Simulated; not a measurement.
Method: DFT PBE, scalar-relativistic, plane waves, PAW. All cells share a 420 eV cutoff and Γ-centred k meshes spaced at most about 0.3 Å⁻¹ (about 0.25 or finer for metals, 2π included). No spin polarisation.

All energies are static (0 K, no zero-point motion).

Two relaxed structures of ScGaTe3:

A. Space group Pm-3m (No. 221), cubic, a = 5.599 Å. Sc is surrounded by 6 Te at 2.80 Å; Ga is surrounded by 12 Te at 3.96 Å (long against the sum of covalent radii); Te is surrounded by 2 Sc at 2.80 Å, 4 Ga at 3.96 Å and 8 Te at 3.96 Å.

B. Space group P4/mmm (No. 123), tetragonal, a = 4.001 Å, c = 9.158 Å. Sc is surrounded by 6 Te at 2.83–2.90 Å; Ga is surrounded by 8 Te at 3.29 Å; Te on a site of symmetry 4mm has 1 Sc at 2.90 Å, 4 Ga at 3.29 Å and 1 Te at 3.36 Å; Te on a site of symmetry 4/mmm has 4 Sc at 2.83 Å.

Problem. Which is lower in energy, and by how much?

Solution. B is lower, by 133 meV/atom. A has space group Pm-3m (No. 221), 35.1 Å³/atom and no gap on its mesh; B has space group P4/mmm (No. 123), 29.3 Å³/atom and no gap. Counting Te atoms around Ga and Sc (those within 1.25 times the shortest such distance or 1.15 times the sum of covalent radii, 1.27 where that leaves under three; the shortest distance is added where it exceeds 1.18 times the sum of covalent radii), A has Sc 6, Ga 12 from 4.0 Å and B has Sc 6, Ga 8 from 3.3 Å. The denser one is the lower, and pressure would at first widen the difference. Both come from invented guesses.

These runs have no spin–orbit coupling, which can matter for Te. Ga stands nearly free of neighbours here, and without spin polarisation the energy of such atoms comes out too high. Cells relaxed within their symmetry can be saddle points.
